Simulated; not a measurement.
An ordered 4-atom cell of MgHfN2 on the rocksalt lattice (R-3m), relaxed with r2SCAN. The symmetry is R-3m (No. 166, trigonal); a = 3.181 Å, c = 15.351 Å in the conventional setting, 11.21 Å³ an atom. Around Mg lie 6 N at 2.28 Å; around Hf lie 6 N at 2.20 Å; around N lie 3 Hf at 2.20 Å and 3 Mg at 2.28 Å.

The axes x, y and z are those of this cell:
```
CELL_PARAMETERS angstrom
1.59073 0.91841 5.11717
-1.59073 0.91841 5.11717
0.00000 -1.83681 5.11717
ATOMIC_POSITIONS crystal
Mg 0.00000 0.00000 0.00000
Hf 0.50000 0.50000 0.50000
N 0.24562 0.24562 0.24562
N 0.75438 0.75438 0.75438
```

Unstrained: PBE gives an indirect gap of 1.181 eV, from Γ to F; the least direct gap is 2.326 eV at F. r2SCAN gives an indirect gap of 1.577 eV, from Γ to F; the least direct gap is 2.768 eV at F. With HSE06 the valence top lies at Γ and the conduction bottom at F, 2.182 eV higher; the smallest vertical gap, at F, is 3.466 eV. Meshes: PBE 10×10×10, r2SCAN 10×10×10, HSE06 6×6×6. Strains are changes of length per length. After each strain the atoms were relaxed again with r2SCAN within the symmetry that the strain leaves, so tilts or polar shifts that break it weren't tested; points keep the names that they have in the unstrained zone. Note: simulated data, non-magnetic, for a generated structure that need not be the stable one.

**Question.** Estimate what biaxial -5.48 % in x and y, z held does to the gap.

**Answer.** PBE: the gap goes from 1.181 to 0.547 eV (-0.634 eV); with r2SCAN the top three valence levels at Γ, grouped 2+1 from the top over 128 meV, become 2+1 over 512 meV. r2SCAN: the gap goes from 1.577 to 0.928 eV (-0.649 eV). HSE06: the gap goes from 2.182 to 1.524 eV (-0.658 eV). The r2SCAN energy rises by 135.2 meV an atom.

**Question.** Apply uniaxial -5.46 % along z, other directions held. How far does the gap move, against the unstrained cell?

**Answer.** PBE: the gap goes from 1.181 to 0.977 eV (-0.204 eV); with r2SCAN the top three valence levels at Γ, grouped 2+1 from the top over 128 meV, become 1+2 over 276 meV. r2SCAN: the gap goes from 1.577 to 1.357 eV (-0.220 eV). HSE06: the gap goes from 2.182 to 1.979 eV (-0.203 eV). The r2SCAN energy rises by 42.3 meV an atom.

No spin-orbit coupling is included; it can move band edges with weight on the heavy atoms by tenths of an eV.

The splittings at Γ are without spin-orbit coupling, which regroups them where it is of like size or larger.

Wall times with 4 atoms in the input: PBE single point (3 runs), 2.4 to 13 s each; r2SCAN single point (3 runs), 5.2 to 33 s each; HSE06 single point (3 runs), 74 s to 7.8 min each. They ran on 2 to 4 threads (processor not recorded). Each time covers all that its run computed. The program was a development build.
